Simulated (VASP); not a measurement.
# C3OH6 in VASP: single point with PBE+D3(BJ)

Aim: the single point of C3OH6 with PBE+D3(BJ).

All numbers are computed with VASP 6.6.1; they aren't measurements. Logs are shortened: lines on timing, memory, paths and dates and some standing lists are left out, and cuts for length are marked.

### Step 1. The structure

The cell holds a molecule in a box, 10 atoms: a = 13.000 Å, b = 13.500 Å, c = 14.000 Å, α = 90.00°, β = 90.00°, γ = 90.00°.

### Step 2. Single point, PBE+D3(BJ)

The input, INCAR:

```
PREC = Accurate
ENCUT = 520
EDIFF = 1E-7
ISMEAR = 0
SIGMA = 0.01
LREAL = F
LASPH = T
NELM = 80
ALGO = Fast
ISIF = 2
LWAVE = F
LCHARG = F
GGA = PE
IVDW = 12
NBANDS = 23
```

The input, KPOINTS:

```
regular mesh
0
Gamma
  1 1 1
```

The input, POSCAR:

```
H6C3O
1.0
   13.0000000000      0.0000000000      0.0000000000
    0.0000000000     13.5000000000      0.0000000000
    0.0000000000      0.0000000000     14.0000000000
C O H
3 1 6
Direct
    0.3968790150      0.4971769380      0.5058149152
    0.4986728750      0.5515403979      0.4945783365
    0.5920074745      0.4855644697      0.4909999985
    0.5903012091      0.3958744997      0.4963720108
    0.3958943259      0.4534294018      0.5718311933
    0.3324261986      0.5495563769      0.5078620694
    0.3843848634      0.4455524601      0.4464323803
    0.5006543170      0.5973399159      0.4291784356
    0.5120077134      0.6051291179      0.5529462216
    0.6669557077      0.5258288482      0.4826811830
```

Potentials or basis: VASP PAW PBE potentials, release 64 (C, O, H).

On the command line:

```bash
cat potpaw_PBE.64/C/POTCAR potpaw_PBE.64/O/POTCAR potpaw_PBE.64/H/POTCAR > POTCAR
mpirun -np 1 vasp_gam > vasp.out
```

OUTCAR:

```text
PREC = Accurate
   ENCUT = 520
   EDIFF = 1E-7
   ISMEAR = 0
   LREAL = F
   LASPH = T
   NELM = 80
   ISIF = 2
   GGA = PE
   IVDW = 12
 IVDW          = 12

 ion  position               nearest neighbor table
   1  0.397  0.497  0.506-   6 1.10   5 1.10   7 1.10   2 1.52
   2  0.499  0.552  0.495-   9 1.11   8 1.11   3 1.51   1 1.52
   3  0.592  0.486  0.491-  10 1.12   4 1.21   2 1.51
   4  0.590  0.396  0.496-   3 1.21
   5  0.396  0.453  0.572-   1 1.10
   6  0.332  0.550  0.508-   1 1.10
   7  0.384  0.446  0.446-   1 1.10
   8  0.501  0.597  0.429-   2 1.11
   9  0.512  0.605  0.553-   2 1.11
  10  0.667  0.526  0.483-   3 1.12

  LATTYP: Found a simple orthorhombic cell.
 ALAT       =    13.0000000000
 B/A-ratio  =     1.0384615385
 C/A-ratio  =     1.0769230769

  Lattice vectors:

 A1 = (  13.0000000000,   0.0000000000,   0.0000000000)
 A2 = (   0.0000000000,  13.5000000000,   0.0000000000)
 A3 = (   0.0000000000,   0.0000000000,  14.0000000000)

Analysis of symmetry for initial positions (statically):
=====================================================================
 Subroutine PRICEL returns:
 Original cell was already a primitive cell.

 Routine SETGRP: Setting up the symmetry group for a
 simple orthorhombic supercell.

 Subroutine GETGRP returns: Found  1 space group operations
 (whereof  1 operations were pure point group operations)
 out of a pool of  8 trial point group operations.

The static configuration has the point symmetry C_1 .

Analysis of symmetry for dynamics (positions and initial velocities):
=====================================================================
 Subroutine PRICEL returns:
 Original cell was already a primitive cell.

 Routine SETGRP: Setting up the symmetry group for a
 simple orthorhombic supercell.

 Subroutine GETGRP returns: Found  1 space group operations
 (whereof  1 operations were pure point group operations)
 out of a pool of  8 trial point group operations.

The dynamic configuration has the point symmetry C_1 .

 Subroutine INISYM returns: Found  1 space group operations
 (whereof  1 operations are pure point group operations),
 and found     1 'primitive' translations

----------------------------------------------------------------------------------------

                                     Primitive cell

  volume of cell :    2457.0000

  direct lattice vectors                    reciprocal lattice vectors
    13.000000000  0.000000000  0.000000000     0.076923077  0.000000000  0.000000000
     0.000000000 13.500000000  0.000000000     0.000000000  0.074074074  0.000000000
     0.000000000  0.000000000 14.000000000     0.000000000  0.000000000  0.071428571

  length of vectors
    13.000000000 13.500000000 14.000000000     0.076923077  0.074074074  0.071428571

  position of ions in fractional coordinates (direct lattice)
     0.396879015  0.497176938  0.505814915
     0.498672875  0.551540398  0.494578336
     0.592007475  0.485564470  0.490999999
     0.590301209  0.395874500  0.496372011
     0.395894326  0.453429402  0.571831193
     0.332426199  0.549556377  0.507862069
     0.384384863  0.445552460  0.446432380
     0.500654317  0.597339916  0.429178436
     0.512007713  0.605129118  0.552946222
     0.666955708  0.525828848  0.482681183

  ion indices of the primitive-cell ions
   primitive index   ion index
                 1           1
                 2           2
                 3           3
                 4           4
                 5           5
                 6           6
                 7           7
                 8           8
                 9           9
                10          10

----------------------------------------------------------------------------------------

 KPOINTS: regular mesh

Automatic generation of k-mesh.
 Grid dimensions read from file:
 generate k-points for:    1    1    1

 Generating k-lattice:

  Cartesian coordinates                     Fractional coordinates (reciprocal lattice)
     0.076923077  0.000000000  0.000000000     1.000000000  0.000000000  0.000000000
     0.000000000  0.074074074  0.000000000     0.000000000  1.000000000  0.000000000
     0.000000000  0.000000000  0.071428571     0.000000000  0.000000000  1.000000000

  Length of vectors
     0.076923077  0.074074074  0.071428571

  Shift w.r.t. Gamma in fractional coordinates (k-lattice)
     0.000000000  0.000000000  0.000000000

 Subroutine IBZKPT returns following result:
 ===========================================

 Found      1 irreducible k-points:

 Following reciprocal coordinates:
            Coordinates               Weight
  0.000000  0.000000  0.000000      1.000000
   k-points           NKPTS =      1   k-points in BZ     NKDIM =      1   number of bands    NBANDS=     23
   number of dos      NEDOS =    301   number of ions     NIONS =     10
   total plane-waves  NPLWV = ******
   dimension x,y,z NGX =    98 NGY =  100 NGZ =  108
   dimension x,y,z NGXF=   196 NGYF=  200 NGZF=  216
   ions per type =               3   1   6
   NGX,Y,Z   is equivalent  to a cutoff of  12.53, 12.31, 12.82 a.u.
   NGXF,Y,Z  is equivalent  to a cutoff of  25.06, 24.63, 25.65 a.u.
 SYSTEM =  unknown system
   PREC   = accura    normal or accurate (medium, high low for compatibility)
   ISTART =      0    job   : 0-new  1-cont  2-samecut
   ICHARG =      2    charge: 1-file 2-atom 10-const
   ISPIN  =      1    spin polarized calculation?
   LNONCOLLINEAR =      F non collinear calculations
   LSORBIT =      F    spin-orbit coupling
   LASPH  =      T    aspherical Exc in radial PAW
   ENCUT  =  520.0 eV  38.22 Ry    6.18 a.u.  24.17 25.10 26.03*2*pi/ulx,y,z
   NELM   =     80;   NELMIN=  2; NELMDL= -5     # of ELM steps
   EDIFF  = 0.1E-06   stopping-criterion for ELM
   LREAL  =      F    real-space projection
   EDIFFG = 0.1E-05   stopping-criterion for IOM
   NSW    =      0    number of steps for IOM
   IBRION =     -1    ionic relax: 0-MD 1-quasi-New 2-CG
   NFREE  =      0    steps in history (QN), initial steepest desc. (CG)
   ISIF   =      2    stress and relaxation
   ISYM   =      2    0-nonsym 1-usesym 2-fastsym
   POTIM  = 0.5000    time-step for ionic-motion
   TEBEG  =    0.0;   TEEND  =   0.0 temperature during run
   PSTRESS=    0.0 pullay stress
   NELECT =      24.0000    total number of electrons
   NUPDOWN=      -1.0000    fix difference up-down
   EMIN   =  10.00;   EMAX   =-10.00  energy-range for DOS
   EFERMI =   0.00;   METHOD = LEGACY
   ISMEAR =     0;   SIGMA  =   0.01  broadening in eV -4-tet -1-fermi 0-gaus
   EFERMI_NEDOS =   21; number of points for ismear=-14 and -15
   IALGO  =     68    algorithm
   IMIX   =      4    mixing-type and parameters
     AMIX     =   0.40;   BMIX     =  1.00
     AMIX_MAG =   1.60;   BMIX_MAG =  1.00
  volume/ion in A,a.u.               =     245.70      1658.07
  Fermi-wavevector in a.u.,A,eV,Ry     =   0.349953  0.661316  1.666270  0.122467
  Thomas-Fermi vector in A             =   1.261418
   LORBIT       =      0    0 simple, 1 ext, 2 COOP (PROOUT), +10 PAW based schemes
   GGA     = PE    functional components
   LHFCALC =     F    Hartree Fock is set to
   AEXX    =    0.0000 exact exchange contribution
   IVDW    =    12    specifies the selected vdW correction
   LEPSILON=     F    determine dielectric tensor
   LRPA    =     F    only Hartree local field effects (RPA)
 non-spin polarized calculation
 RMM-DIIS sequential band-by-band and
 Gauss-broadening in eV      SIGMA  =   0.01
  energy-cutoff  :      520.00
  volume of cell :     2457.00
 maximum number of plane-waves:     33096
 NGX is ok and might be reduce to    98
   NGX = 49   NGY = 51   NGZ = 53

 number of electron      23.9999998 magnetization

 Free energy of the ion-electron system (eV)
  ---------------------------------------------------
  ext. energy  EPLUGINS =         0.00000000
  ---------------------------------------------------
  free energy    TOTEN  =       -55.66869336 eV

  energy without entropy =      -55.66869336  energy(sigma->0) =      -55.66869336

 E-fermi :  -5.6174     XC(G=0):  -0.5538

 val. band max:       -5.7382604427   @ k =   0.0000   0.0000   0.0000
 cond. band min:      -1.8129515129   @ k =   0.0000   0.0000   0.0000
 fundamental gap:      3.9253089298
 Fermi energy:        -5.6173606432

 k-point     1 :       0.0000    0.0000    0.0000
  band No.  band energies     occupation
      1     -26.1454      2.00000
      2     -19.4026      2.00000
      3     -16.3836      2.00000
      4     -13.4950      2.00000
      5     -11.8216      2.00000
      6     -11.3687      2.00000
      7     -10.4414      2.00000
      8      -9.3107      2.00000
      9      -9.2236      2.00000
     10      -8.8136      2.00000
     11      -8.3549      2.00000
     12      -5.7383      2.00000
     13      -1.8130      0.00000
     14      -0.5327      0.00000
     15       0.1175      0.00000
     16       0.2869      0.00000
     17       0.3761      0.00000
     18       0.5337      0.00000
     19       0.5899      0.00000
     20       0.7952      0.00000
     21       1.2037      0.00000
     22       1.2422      0.00000
     23       1.3506      0.00000

------------------------ aborting loop because EDIFF is reached ----------------------------------------

 Edisp (eV)   -0.16308

 E8    (eV) :    -0.0455

  FORCE on cell =-STRESS in cart. coord.  units (eV):
  Direction    XX          YY          ZZ          XY          YZ          ZX
  --------------------------------------------------------------------------------------
  -------------------------------------------------------------------------------------
  Total      -0.04635     0.54598    -0.06500     0.01064    -0.04060     0.00039
  in kB      -0.03022     0.35603    -0.04238     0.00694    -0.02647     0.00026
  external pressure =        0.09 kB  Pullay stress =        0.00 kB

 VOLUME and BASIS-vectors are now :
 -----------------------------------------------------------------------------
  energy-cutoff  :      520.00
  volume of cell :     2457.00
      direct lattice vectors                 reciprocal lattice vectors
    13.000000000  0.000000000  0.000000000     0.076923077  0.000000000  0.000000000
     0.000000000 13.500000000  0.000000000     0.000000000  0.074074074  0.000000000
     0.000000000  0.000000000 14.000000000     0.000000000  0.000000000  0.071428571

 POSITION                                       TOTAL-FORCE (eV/Angst)
 -----------------------------------------------------------------------------------
      5.15943      6.71189      7.08141        -0.006518     -0.003269     -0.000203
      6.48275      7.44580      6.92410         0.000605      0.002988     -0.002854
      7.69610      6.55512      6.87400         0.020152      0.492563     -0.029069
      7.67392      5.34431      6.94921        -0.007529     -0.515028      0.031241
      5.14663      6.12130      8.00564        -0.001197     -0.013159      0.019303
      4.32154      7.41901      7.11007        -0.017907      0.013519      0.000510
      4.99700      6.01496      6.25005        -0.004595     -0.014241     -0.016057
      6.50851      8.06409      6.00850         0.001041      0.014382     -0.019772
      6.65610      8.16924      7.74125         0.006828      0.016001      0.018233
      8.67042      7.09869      6.75754         0.009121      0.006245     -0.001333
 -----------------------------------------------------------------------------------
    total drift:                               -0.000304      0.001109     -0.000086

  FREE ENERGIE OF THE ION-ELECTRON SYSTEM (eV)
  ---------------------------------------------------
  free  energy   TOTEN  =       -55.8317712668 eV

  energy  without entropy=      -55.8317712668  energy(sigma->0) =      -55.83177127
```

Run time: 4.4 min. Hardware: 1 thread of Intel Xeon Platinum 8488C (Sapphire Rapids), shared host; peak memory 1.7 GiB.

Results:

- Free energy: -55.8318 eV
- Largest force: 0.516 eV/Å
- Gap between the frontier levels: 3.93 eV
- Dispersion energy per atom: -0.016 eV

Forces on the atoms (eV/Å):
```
C   -0.007 -0.003  0.000
C    0.001  0.003 -0.003
C    0.020  0.493 -0.029
O   -0.008 -0.515  0.031
H   -0.001 -0.013  0.019
H   -0.018  0.014  0.001
H   -0.005 -0.014 -0.016
H    0.001  0.014 -0.020
H    0.007  0.016  0.018
H    0.009  0.006 -0.001
```

Caveat: the standard files for N, O and F lose accuracy on very short bonds.
